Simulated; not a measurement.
# Ge6Se6 slab: levels of theory

The task, for Ge6Se6 slab: compare levels of theory; the runs are relaxing the atoms and single point.

Computed with an electronic-structure code (DFT PBE+D3(BJ), scalar-relativistic, plane waves, PAW, and further levels as typed in the inputs, unless a step's input says otherwise).

## Step 1: The structure to begin with

Symmetry: Pmn2_1, No. 31, orthorhombic system. Conventional cell: a = 3.830 Å, b = 29.574 Å, c = 4.380 Å, α = 90.00°, β = 90.00°, γ = 90.00°. Around Ge (site symmetry m) lie 3 Se at 2.54 to 2.59 Å. Se (site symmetry m) has 3 Ge at 2.54 to 2.59 Å as nearest neighbours.

Coordinates:

```cif
data_structure
_symmetry_space_group_name_H-M 'P 1'
_symmetry_Int_Tables_number 1
_cell_length_a 3.8300
_cell_length_b 4.3800
_cell_length_c 29.5738
_cell_angle_alpha 90.000
_cell_angle_beta 90.000
_cell_angle_gamma 90.000
_cell_volume 496.11
loop_
_atom_site_label
_atom_site_type_symbol
_atom_site_fract_x
_atom_site_fract_y
_atom_site_fract_z
_atom_site_occupancy
Ge1 Ge 0.75000 0.89400 0.27051 1
Se1 Se 0.25000 0.50300 0.28036 1
Se2 Se 0.75000 0.00300 0.35479 1
Ge2 Ge 0.25000 0.39400 0.36464 1
Ge3 Ge 0.75000 0.60600 0.45293 1
Se3 Se 0.25000 0.99700 0.46279 1
Se4 Se 0.75000 0.49700 0.53721 1
Ge4 Ge 0.25000 0.10600 0.54707 1
Ge5 Ge 0.75000 0.89400 0.63536 1
Se5 Se 0.25000 0.50300 0.64521 1
Se6 Se 0.75000 0.00300 0.71964 1
Ge6 Ge 0.25000 0.39400 0.72949 1
```

## Step 2: Relaxing the atoms: Ge6Se6 slab, no spin

Input file input.yaml:

```yaml
crystal:
  lattice:
    - [3.83, 0.0, 0.0]
    - [0.0, 4.38, 0.0]
    - [0.0, 0.0, 29.57382]
  atoms:
    - { symbol: Ge, position: [0.75, 0.894, 0.270509525] }
    - { symbol: Se, position: [0.25, 0.503, 0.2803604675] }
    - { symbol: Se, position: [0.75, 0.003, 0.3547898107] }
    - { symbol: Ge, position: [0.25, 0.394, 0.3646407532] }
    - { symbol: Ge, position: [0.75, 0.606, 0.4529343859] }
    - { symbol: Se, position: [0.25, 0.997, 0.4627853284] }
    - { symbol: Se, position: [0.75, 0.497, 0.5372146716] }
    - { symbol: Ge, position: [0.25, 0.106, 0.5470656141] }
    - { symbol: Ge, position: [0.75, 0.894, 0.6353592468] }
    - { symbol: Se, position: [0.25, 0.503, 0.6452101893] }
    - { symbol: Se, position: [0.75, 0.003, 0.7196395325] }
    - { symbol: Ge, position: [0.25, 0.394, 0.729490475] }
scf:
  occupations: { method: gaussian, width: 0.02 }
output:
  forces: true
  stress: false
  write_density: true
  write_potential: true
  elf: true
  volumetric_format: npy
kpoints:
  mp_grid: { grid: [8, 8, 1] }
hamiltonian:
  xc: pbe
  dispersion: d3bj
relax:
  f_tol: 0.01
  max_steps: 120
```

Launch:

```sh
dft run input.yaml --threads 4 --pin off --max-ram 11264MiB --backend cpu --events-out ev --progress --plain --runs-dir out
```

Output, cut to the lines that bear on the results:

```text
Warning: RAYON_NUM_THREADS=4 ignored (pool sized by the plan → 4); use --threads N
[...]
Pseudopotentials: kind: paw
Pseudopotential: Ge, paw, valence charge 14, recommended cutoff 420 eV (normal), Ge.paw
Pseudopotential: Se, paw, valence charge 16, recommended cutoff 420 eV (normal), Se.paw
Functional definition: PBE
[...]
Crystal: 12 atoms, lattice volume = 496.113 Å³
Basis set: ecut = 420 eV, 9729 PW (Γ), exchange–correlation on 54×60×400 points (8 copies of the dense FFT grid, shifted against one another)
Bands: 108, of which v1, the nominal top of the filled ones, is band 90 counted from 1 (89 counted from 0)
Symmetry: 4 space group operations
Space group: Pmn21 (ITA 31), of the structure as read, at distance tolerance 7.9e-5 Å
k-points: 25 of 64 (time reversal used)
[...]
SCF iter   1: F=—  HF=-58590.616976 eV  |F-HF|=—  |Δ(HF+E_count)|=         —  Δρ=1.34e-3  dr2=5.83e-2  ethr=1.77e-3  ⟨swp⟩=6.3  Hψ=9972  notcnv=0  defer=23
[...]
WARN: dispersion: an atom stands within reach of a switch of its C6 between two reference coordination numbers of its element: through that C6 alone, e_disp changes by 0.025 eV or more while the distances to its neighbours run over a stretch of 0.05 Å that contains this geometry (sites [...]
relax step   1: F+E_penalty+E_count = -58590.60940626 eV  Δ(F+E_penalty+E_count) = +0.000e0 eV  max|allowed force component| = 3.581e-1 eV/Å  Δτ_max = 0.0000 Å  (6 SCF iters, dr2 threshold 2.50e-6 eV, accepted)
[...]
Fermi energy:    3.251317 eV
[...]
--- Forces (eV/Å), atoms counted from 1 ---
  atom   1  Ge     0.00000000    -0.00142243    -0.00066648
  atom   2  Se    -0.00000000     0.00094299    -0.00035701
  atom   3  Se     0.00000000    -0.00056311     0.00087902
  atom   4  Ge     0.00000000     0.00124492     0.00115654
  atom   5  Ge    -0.00000000     0.00010604     0.00070856
  atom   6  Se     0.00000000    -0.00032173     0.00049500
  atom   7  Se     0.00000000    -0.00032173    -0.00049500
  atom   8  Ge    -0.00000000     0.00010604    -0.00070856
[...]
--- Band table (eV; the first three rows and the last of 25) ---
[...]
--- Relaxed structure (5 steps of the walk, 5 accepted, 0 SCFs on fresh bases) ---
  F+E_penalty+E_count = -58590.69493161 eV   max|allowed force component| = 1.420e-3 eV/Å
  atoms:
    - { symbol: Ge, position: [0.7499999999999999, 0.8978800900355537, 0.26856677373229554] }
    - { symbol: Se, position: [0.24999999999999997, 0.49692924871143657, 0.27194436476648487] }
    - { symbol: Se, position: [0.7499999999999999, -0.005366296140460921, 0.3533696516003597] }
    - { symbol: Ge, position: [0.24999999999999997, 0.3934217321045195, 0.3580358358319812] }
    - { symbol: Ge, position: [0.7499999999999999, 0.6101429267187606, 0.45290007254735337] }
    - { symbol: Se, position: [0.24999999999999997, 1.0039922985701908, 0.46106403535152335] }
    - { symbol: Se, position: [0.7499999999999999, 0.5039922985701908, 0.5389359646484768] }
    - { symbol: Ge, position: [0.24999999999999997, 0.11014292671876051, 0.5470999274526468] }
    - { symbol: Ge, position: [0.7499999999999999, 0.8934217321045195, 0.641964164168019] }
    - { symbol: Se, position: [0.24999999999999997, 0.49463370385953903, 0.6466303483996405] }
    - { symbol: Se, position: [0.7499999999999999, -0.0030707512885634293, 0.7280556352335154] }
    - { symbol: Ge, position: [0.24999999999999997, 0.3978800900355537, 0.7314332262677045] }
```

It took 2.6 min on 4 threads of Arm Neoverse V1, shared host; peak memory 2.2 GiB.

Relaxation path:

| step | energy from step 1 (eV/cell) | largest force component (eV/Å) |
| --- | --- | --- |
| 1 | 0.0000 | 0.3581 |
| 2 | -0.0772 | 0.0754 |
| 3 | -0.0841 | 0.0437 |
| 4 | -0.0854 | 0.0179 |
| 5 | -0.0855 | 0.0014 |

Step 1 is the start.

Density in a lattice plane of the grid's cell (edges 4.38 and 29.57 Å, at 0.250 of the third edge), which holds Se and Ge.

Ten even steps from ' ' (0.00 e/Å³) to '@' (39.79 e/Å³):
```
            
            
            
            
            
            
      @@    
            
..**        
            
==          
            
    --      
            
            
            
            
            
            
            
```
Columns run along the first of these edges and rows up along the second, over one cell in 6 and 20 even steps from the bottom left corner. Atoms in the plane (fractional): Se at (0.50, 0.27), Ge at (0.39, 0.36), Se at (0.00, 0.46), Ge at (0.11, 0.55), Se at (0.49, 0.65), Ge at (0.40, 0.73).

ELF in the same plane.

Values, 12 rows by 6 columns:
```
0.00 0.00 0.00 0.00 0.00 0.00
0.00 0.00 0.01 0.03 0.00 0.00
0.07 0.32 0.32 0.49 0.68 0.05
0.03 0.32 0.77 0.65 0.70 0.28
0.71 0.53 0.16 0.06 0.03 0.30
0.75 0.60 0.12 0.03 0.07 0.49
0.64 0.40 0.10 0.12 0.05 0.31
0.07 0.22 0.30 0.38 0.25 0.03
0.04 0.38 0.86 0.78 0.73 0.24
0.00 0.00 0.01 0.01 0.00 0.00
0.00 0.00 0.00 0.00 0.00 0.00
0.00 0.00 0.00 0.00 0.00 0.00
```
Columns run along the first of these edges and rows up along the second, over one cell in 6 and 12 even steps from the bottom left corner. Atoms in the plane (fractional): Se at (0.50, 0.27), Ge at (0.39, 0.36), Se at (0.00, 0.46), Ge at (0.11, 0.55), Se at (0.49, 0.65), Ge at (0.40, 0.73).

Both are smooth fields of the valence electrons: close to the nuclei they are not physical.

The highest ELF values outside the cores: 0.88 beside Ge, off the lines to its neighbours, 1.4 Å from Ge; 0.86 beside Se, off the lines to its neighbours, 0.9 Å from Se; 0.80 in the shell around Se, 0.8 Å from Se.

## Step 3: Single point: PBE, mesh 10×10×1

It takes the final geometry of step 2.

A dipole layer in the vacuum cancels the field that periodic copies would set up if the slab's two faces differ.

Input file input.yaml:

```yaml
crystal:
  lattice:
    - [3.83, 0.0, 0.0]
    - [0.0, 4.38, 0.0]
    - [0.0, 0.0, 29.57382]
  atoms:
    - { symbol: Ge, position: [0.75, 0.89788009, 0.2685667737] }
    - { symbol: Se, position: [0.25, 0.4969292487, 0.2719443648] }
    - { symbol: Se, position: [0.75, -0.0053662961, 0.3533696516] }
    - { symbol: Ge, position: [0.25, 0.3934217321, 0.3580358358] }
    - { symbol: Ge, position: [0.75, 0.6101429267, 0.4529000725] }
    - { symbol: Se, position: [0.25, 1.0039922986, 0.4610640354] }
    - { symbol: Se, position: [0.75, 0.5039922986, 0.5389359646] }
    - { symbol: Ge, position: [0.25, 0.1101429267, 0.5470999275] }
    - { symbol: Ge, position: [0.75, 0.8934217321, 0.6419641642] }
    - { symbol: Se, position: [0.25, 0.4946337039, 0.6466303484] }
    - { symbol: Se, position: [0.75, -0.0030707513, 0.7280556352] }
    - { symbol: Ge, position: [0.25, 0.39788009, 0.7314332263] }
scf:
  occupations: { method: gaussian, width: 0.01 }
  n_extra_bands: 4
output: {}
kpoints:
  mp_grid: { grid: [10, 10, 1] }
  band_path:
    path: [[[0, 0, 0], [0.5, 0, 0]], [[0, 0, 0], [0, 0.5, 0]]]
    npoints: 21
efield:
  axis: 3
  dipole_correction: true
hamiltonian:
  xc: pbe
```

Launch:

```sh
dft run input.yaml --threads 4 --pin off --max-ram 11264MiB --backend cpu --events-out ev --progress --plain --runs-dir out
```

Output, cut to the lines that bear on the results:

```text
Warning: RAYON_NUM_THREADS=4 ignored (pool sized by the plan → 4); use --threads N
scf.n_extra_bands = 4 over 90 filled bands (N_el = 180.0): the run solves 94 bands
[...]
Pseudopotentials: kind: paw
Pseudopotential: Ge, paw, valence charge 14, recommended cutoff 420 eV (normal), Ge.paw
Pseudopotential: Se, paw, valence charge 16, recommended cutoff 420 eV (normal), Se.paw
Functional definition: PBE
[...]
Crystal: 12 atoms, lattice volume = 496.113 Å³
Basis set: ecut = 420 eV, 9729 PW (Γ)
Bands: 94, of which v1, the nominal top of the filled ones, is band 90 counted from 1 (89 counted from 0)
Symmetry: 2 space group operations
k-points: 36 of 100 (time reversal used)
[...]
SCF iter   1: F=—  HF=-58586.904782 eV  |F-HF|=—  |Δ(HF+E_count)|=         —  Δρ=1.51e-3  dr2=7.52e-2  ethr=1.77e-3  p=-0.000 e·Å  D=-4.51e-14 V/Å  ΔV_dip=0.00 eV  dr2_dipole=3.29e-12  V_vac-E_F(+/−)=4.13/4.13 eV  ⟨swp⟩=6.3  Hψ=13308  notcnv=0
[...]
SCF iter   8: F=-58586.893688 eV  HF=-58586.893688 eV  |F-HF|=7.45e-8  |Δ(HF+E_count)|=   6.63e-8  Δρ=2.46e-6  dr2=6.22e-8  ethr=5.56e-11  p=-0.000 e·Å  D=-9.59e-6 V/Å  ΔV_dip=0.00 eV  dr2_dipole=2.64e-8  V_vac-E_F(+/−)=4.08/4.08 eV  ⟨swp⟩=4.0  Hψ=12012  notcnv=0
[...]
NSCF: frozen V_eff on 44 k-points
[...]
SCF converged after 8 iterations
Free energy (F): -58586.893688 eV
[...]
E sigma→0 (E₀):  -58586.893688 eV
Fermi energy:    3.250035 eV
Dipole field:    D = 0.000129 V/Å  (p = 0.000354 e·Å, saw-weighted, corrected)
Work function:   Φ+ = 4.0762 eV   Φ− = 4.0800 eV
Levels:          The Fermi level and band energies are counted from a zero that moves with the ramp; work functions are not
[...]
--- Band table (eV; the first three rows and the last of 36) ---
[...]
```

Wall time 85 s (4 threads of Arm Neoverse V1, shared host); peak memory 2 GiB.

## Step 4: Single point: PBE with spin-orbit coupling

It takes the final geometry of step 2.

Changes to input.yaml since step 3:

```diff
@@ -32 +32,5 @@
   xc: pbe
+  pseudopotentials: { kind: paw_fr }
+magnetization:
+  noncollinear: true
+  spin_orbit: true
```

Launch:

```sh
dft run input.yaml --threads 4 --pin off --max-ram 11264MiB --backend cpu --events-out ev --progress --plain --runs-dir out
```

Output, cut to the lines that bear on the results:

```text
Warning: RAYON_NUM_THREADS=4 ignored (pool sized by the plan → 4); use --threads N
scf.n_extra_bands = 4 over 180 filled bands (N_el = 180.0): the run solves 184 bands
[...]
Pseudopotentials: kind: paw_fr
Pseudopotential: Ge, paw_fr, valence charge 14, recommended cutoff 420 eV (normal), Ge.paw#standard-fr
Pseudopotential: Se, paw_fr, valence charge 16, recommended cutoff 420 eV (normal), Se.paw#standard-fr
Functional definition: PBE
[...]
non-collinear run that drives no moment, with spin-orbit: no starting moment large enough to seed its density (crystal.atoms[].spin), no starting occupations that ask for one, no magnetisation constraint and no magnetic field, so the semilocal B_xc is pinned to zero
Crystal: 12 atoms, lattice volume = 496.113 Å³
Basis set: ecut = 420 eV, 9729 PW (Γ)
Bands: 184, of which v1, the nominal top of the filled ones, is band 180 counted from 1 (179 counted from 0)
[...]
  site 3: m = (+0.0000, +0.0000, +0.0000) μB, |m| = 0.0000 μB  (R = 1.07 Å)
  site 4: m = (+0.0000, +0.0000, +0.0000) μB, |m| = 0.0000 μB  (R = 1.07 Å)
  site 5: m = (+0.0000, +0.0000, +0.0000) μB, |m| = 0.0000 μB  (R = 1.07 Å)
  site 6: m = (+0.0000, +0.0000, +0.0000) μB, |m| = 0.0000 μB  (R = 1.07 Å)
  site 7: m = (+0.0000, +0.0000, +0.0000) μB, |m| = 0.0000 μB  (R = 1.07 Å)
  site 8: m = (+0.0000, +0.0000, +0.0000) μB, |m| = 0.0000 μB  (R = 1.07 Å)
  site 9: m = (+0.0000, +0.0000, +0.0000) μB, |m| = 0.0000 μB  (R = 1.05 Å)
  site 10: m = (+0.0000, +0.0000, +0.0000) μB, |m| = 0.0000 μB  (R = 1.07 Å)
  site 11: m = (+0.0000, +0.0000, +0.0000) μB, |m| = 0.0000 μB  (R = 1.05 Å)
Free energy (F): -58588.470756 eV
[...]
E sigma→0 (E₀):  -58588.470756 eV
Fermi energy:    3.253546 eV
Dipole field:    D = 0.000090 V/Å  (p = 0.000247 e·Å, saw-weighted, corrected)
Work function:   Φ+ = 4.0726 eV   Φ− = 4.0753 eV
Levels:          The Fermi level and band energies are counted from a zero that moves with the ramp; work functions are not
[...]
--- Band table (eV; the first three rows and the last of 36) ---
[...]
```

Run time: 17 min. Hardware: 4 threads of Arm Neoverse V1, shared host; peak memory 9 GiB.

## Step 5: Single point: r2SCAN, no spin

It takes the final geometry of step 2.

Changes to input.yaml since step 4:

```diff
@@ -21,3 +21,7 @@
   n_extra_bands: 4
-output: {}
+output:
+  write_density: true
+  write_potential: true
+  elf: true
+  volumetric_format: npy
 kpoints:
@@ -31,6 +35,2 @@
 hamiltonian:
-  xc: pbe
-  pseudopotentials: { kind: paw_fr }
-magnetization:
-  noncollinear: true
-  spin_orbit: true
+  xc: r2scan
```

Launch:

```sh
dft run input.yaml --threads 4 --pin off --max-ram 11264MiB --backend cpu --events-out ev --progress --plain --runs-dir out
```

Output, cut to the lines that bear on the results:

```text
Warning: RAYON_NUM_THREADS=4 ignored (pool sized by the plan → 4); use --threads N
scf.n_extra_bands = 4 over 90 filled bands (N_el = 180.0): the run solves 94 bands
[...]
Pseudopotentials: kind: paw
Pseudopotential: Ge, paw, valence charge 14, recommended cutoff 500 eV (meta_gga), Ge.paw
Pseudopotential: Se, paw, valence charge 16, recommended cutoff 500 eV (meta_gga), Se.paw
Functional definition: r2SCAN
[...]
Crystal: 12 atoms, lattice volume = 496.113 Å³
Basis set: ecut = 500 eV, 12533 PW (Γ), exchange–correlation on 120×128×864 points (64 copies of the dense FFT grid, shifted against one another)
Bands: 94, of which v1, the nominal top of the filled ones, is band 90 counted from 1 (89 counted from 0)
Symmetry: 2 space group operations
k-points: 36 of 100 (time reversal used)
[...]
SCF iter   1: F=—  HF=-58688.166402 eV  |F-HF|=—  |Δ(HF+E_count)|=         —  Δρ=4.24e-3  dr2=1.30e-1  dr2_τ=2.03e-2  ethr=1.77e-3  p=0.000 e·Å  D=1.71e-13 V/Å  ΔV_dip=-0.00 eV  dr2_dipole=2.58e-10  V_vac-E_F(+/−)=4.27/4.27 eV  ⟨swp⟩=6.2  Hψ=13321  notcnv=0
[...]
SCF iter  10: F=-58688.209738 eV  HF=-58688.209738 eV  |F-HF|=7.70e-8  |Δ(HF+E_count)|=   1.62e-8  Δρ=1.29e-6  dr2=5.30e-8  dr2_τ=3.08e-10  ethr=5.56e-11  p=-0.000 e·Å  D=-1.45e-5 V/Å  ΔV_dip=0.00 eV  dr2_dipole=4.16e-8  V_vac-E_F(+/−)=4.19/4.19 eV  ⟨swp⟩=2.3  Hψ=6993  notcnv=0
[...]
NSCF: frozen V_eff on 44 k-points
[...]
WARN: The output density's exchange-correlation potential varies sharply where the density is thin. Do not read a vacuum level from v_tot or v_xc, or from such a field of the output density. On a cell that repeats whose density bears no net charge and no dipole along the vacuum's axis use [...]
SCF converged after 10 iterations
Free energy (F): -58688.209738 eV
[...]
E sigma→0 (E₀):  -58688.209738 eV
Fermi energy:    3.144802 eV
Dipole field:    D = 0.000160 V/Å  (p = 0.000438 e·Å, saw-weighted, corrected)
Work function:   Φ+ = 4.1868 eV   Φ− = 4.1915 eV
Levels:          The Fermi level and band energies are counted from a zero that moves with the ramp; work functions are not
[...]
--- Band table (eV; the first three rows and the last of 36) ---
[...]
```

It took 3.3 min on 4 threads of Arm Neoverse V1, shared host; peak memory 3.7 GiB.

Density in a lattice plane of the grid's cell (edges 4.38 and 29.57 Å, at 0.250 of the third edge), which holds Se and Ge.

Ten even steps from '0' (0.00 e/Å³) to '9' (39.79 e/Å³):
```
000000
000000
000000
000000
000000
000000
000900
000000
160000
000000
400000
000000
003000
000000
000000
000000
000000
000000
000000
000000
```
Columns run along the first of these edges and rows up along the second, over one cell in 6 and 20 even steps from the bottom left corner. Atoms in the plane (fractional): Se at (0.50, 0.27), Ge at (0.39, 0.36), Se at (0.00, 0.46), Ge at (0.11, 0.55), Se at (0.49, 0.65), Ge at (0.40, 0.73).

ELF in the same plane.

Values, 12 rows by 6 columns:
```
0.00 0.00 0.00 0.00 0.00 0.00
0.00 0.00 0.01 0.03 0.00 0.00
0.06 0.31 0.31 0.50 0.72 0.04
0.03 0.34 0.78 0.64 0.71 0.30
0.74 0.55 0.15 0.06 0.03 0.34
0.76 0.62 0.12 0.03 0.06 0.51
0.66 0.42 0.09 0.12 0.04 0.33
0.07 0.21 0.28 0.38 0.26 0.03
0.03 0.40 0.86 0.78 0.72 0.23
0.00 0.00 0.00 0.01 0.00 0.00
0.00 0.00 0.00 0.00 0.00 0.00
0.00 0.00 0.00 0.00 0.00 0.00
```
Columns run along the first of these edges and rows up along the second, over one cell in 6 and 12 even steps from the bottom left corner. Atoms in the plane (fractional): Se at (0.50, 0.27), Ge at (0.39, 0.36), Se at (0.00, 0.46), Ge at (0.11, 0.55), Se at (0.49, 0.65), Ge at (0.40, 0.73).

Both are smooth fields of the valence electrons: close to the nuclei they are not physical.

Outside the cores ELF peaks at 0.89 beside Ge, off the lines to its neighbours, 1.4 Å from Ge; 0.87 beside Se, off the lines to its neighbours, 0.9 Å from Se; 0.81 on the Se–Ge line, 1.0 Å from Se.

## Step 6: Single point: LDA

It takes the final geometry of step 2.

Changes to input.yaml since step 5:

```diff
@@ -21,7 +21,3 @@
   n_extra_bands: 4
-output:
-  write_density: true
-  write_potential: true
-  elf: true
-  volumetric_format: npy
+output: {}
 kpoints:
@@ -35,2 +31,2 @@
 hamiltonian:
-  xc: r2scan
+  xc: lda
```

Launch:

```sh
dft run input.yaml --threads 4 --pin off --max-ram 11264MiB --backend cpu --events-out ev --progress --plain --runs-dir out
```

Output, cut to the lines that bear on the results:

```text
Warning: RAYON_NUM_THREADS=4 ignored (pool sized by the plan → 4); use --threads N
scf.n_extra_bands = 4 over 90 filled bands (N_el = 180.0): the run solves 94 bands
[...]
Pseudopotentials: kind: paw
Pseudopotential: Ge, paw, valence charge 14, recommended cutoff 420 eV (normal), Ge.paw
Pseudopotential: Se, paw, valence charge 16, recommended cutoff 420 eV (normal), Se.paw
Functional definition: SPW92
[...]
Crystal: 12 atoms, lattice volume = 496.113 Å³
Basis set: ecut = 420 eV, 9729 PW (Γ)
Bands: 94, of which v1, the nominal top of the filled ones, is band 90 counted from 1 (89 counted from 0)
Symmetry: 2 space group operations
k-points: 36 of 100 (time reversal used)
[...]
SCF iter   1: F=—  HF=-57595.886074 eV  |F-HF|=—  |Δ(HF+E_count)|=         —  Δρ=3.53e-3  dr2=8.40e-2  ethr=1.77e-3  p=-0.000 e·Å  D=-4.51e-14 V/Å  ΔV_dip=0.00 eV  dr2_dipole=5.73e-10  V_vac-E_F(+/−)=4.48/4.48 eV  ⟨swp⟩=6.3  Hψ=13243  notcnv=0
[...]
SCF iter  10: F=-57595.861358 eV  HF=-57595.861358 eV  |F-HF|=2.37e-8  |Δ(HF+E_count)|=   2.34e-8  Δρ=1.14e-6  dr2=2.49e-8  ethr=5.56e-11  p=-0.000 e·Å  D=-6.60e-6 V/Å  ΔV_dip=0.00 eV  dr2_dipole=1.40e-8  V_vac-E_F(+/−)=4.36/4.36 eV  ⟨swp⟩=1.0  Hψ=7381  notcnv=0
[...]
NSCF: frozen V_eff on 44 k-points
[...]
SCF converged after 10 iterations
Free energy (F): -57595.861358 eV
[...]
E sigma→0 (E₀):  -57595.861358 eV
Fermi energy:    2.931242 eV
Dipole field:    D = 0.000095 V/Å  (p = 0.000259 e·Å, saw-weighted, corrected)
Work function:   Φ+ = 4.3602 eV   Φ− = 4.3630 eV
Levels:          The Fermi level and band energies are counted from a zero that moves with the ramp; work functions are not
[...]
--- Band table (eV; the first three rows and the last of 36) ---
[...]
```

Run time: 99 s. Hardware: 4 threads of Arm Neoverse V1, shared host; peak memory 2 GiB.

## Step 7: Results

| step | level | k mesh | energy (eV) | gap on the mesh (eV) | time |
| --- | --- | --- | --- | --- | --- |
| 2 | PBE+D3(BJ) | 8×8×1 | -58590.695 | 0.81 | 2.6 min |
| 3 | PBE | 10×10×1 | -58586.894 | 0.80 | 85 s |
| 4 | PBE with spin-orbit coupling | 10×10×1 | -58588.471 | 0.79 | 17 min |
| 5 | r2SCAN | 10×10×1 | -58688.210 | 0.99 | 3.3 min |
| 6 | LDA | 10×10×1 | -57595.861 | 0.75 | 99 s |

Totals of different systems or levels have different zeros; only balanced differences at one level mean anything.

**Reading.** The rows set the runs side by side; convergence of the settings was not tested in this session.

The gaps are Kohn-Sham values of a semilocal functional, not quasiparticle or optical gaps. Such gaps usually fall short of the measured ones.
